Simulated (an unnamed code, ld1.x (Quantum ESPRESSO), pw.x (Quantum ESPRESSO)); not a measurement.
Equation-of-state test of one TM potential (iridium (Ir))

```
Element                 : Ir (Z = 77)
Generator               : ld1.x (Quantum ESPRESSO) 7.5
Type                    : norm-conserving Troullier–Martins (Kleinman–Bylander form)
Functional              : PBE
Relativity              : scalar-relativistic
Frozen core             : [Xe] 4f14
Valence charge          : 9
Reference configuration : 5d7 6s2 6p0
Partial waves           : 6p (bound, empty): rc 3.26 bohr; 5d (bound): rc 2.76 bohr; 5f channel at 0.35 Ry: rc 2.56 bohr; 6s (bound): rc 3.04 bohr
Local potential         : the s channel
Core correction         : none
```

Atomic tests: cutoffs needed: 30 Ry and 35 Ry (the cutoffs (Ry, on a coarse ladder) from which the occupation-weighted sum of valence levels, in a spherical-Bessel basis at the reference potential, stays within 10 and 1 mRy of its value at 400 Ry); ghost test: no extra level below or beside the all-electron valence levels (p, d, f, s tested) (spherical-Bessel basis up to 400 Ry, 20 bohr box); largest excitation error: -97 meV (all-electron minus pseudo) for 5d6 6s0 6p0, out of 7 test configurations.

Crystal test: diamond Ir in pw.x 7.5, no spin, 8³ k-points, Fermi–Dirac smearing 0.01 Ry, cutoffs 45/180 Ry. The reference is all-electron LAPW (unnamed code) with the same functional, mesh and smearing; V0 and B0 come from Birch–Murnaghan fits to the pressures at five volumes. Errors are pseudo minus all-electron; Δ is the rms difference of the E(V) curves that follow from these fits, minima aligned, over ±6 % about the mean V0. Mesh and smearing are coarse, so the numbers serve the comparison and aren't converged zero-temperature values; the lattice is a test structure that the element need not adopt.

All-electron: a0 = 5.571 Å (V0 = 21.61 Å³/atom), B0 = 182.3 GPa.

**Question.** How far does the potential miss the all-electron equation of state?

**Answer.** mean pressure error (GPa): -4.98; a0 (Å): 5.518; a0 error (%): -0.95; B0 error (%): -1.3; Δ (meV/atom): 24.5. The largest radius (3.26 bohr) exceeds half the bond length (2.28 bohr), so the spheres overlap, which is one possible source of error among others. This is a poor potential for the solid.

```tsv
V (Å³/atom)	P all-electron (GPa)	P pseudo (GPa)
20.480	11.23	4.80
21.019	5.43	-0.15
21.558	0.45	-4.42
22.097	-3.84	-8.09
22.636	-7.51	-11.24
```

**Question.** At the middle volume, how do free energy and pressure move when the wave cutoff is lowered (ecutrho kept at four times it)?

**Answer.**

| cutoff (Ry) | shift of F (meV/atom) | shift of P (GPa) |
| --- | --- | --- |
| 20 | +4059.3 | -135.14 |
| 27 | +223.0 | -14.20 |
| 36 | +3.5 | +0.15 |

The run at the middle volume (29 k-points, 8 iterations) took about 7.7 s on one core of a shared host (Neoverse-V1, 32 threads, 247 GiB, load 47).
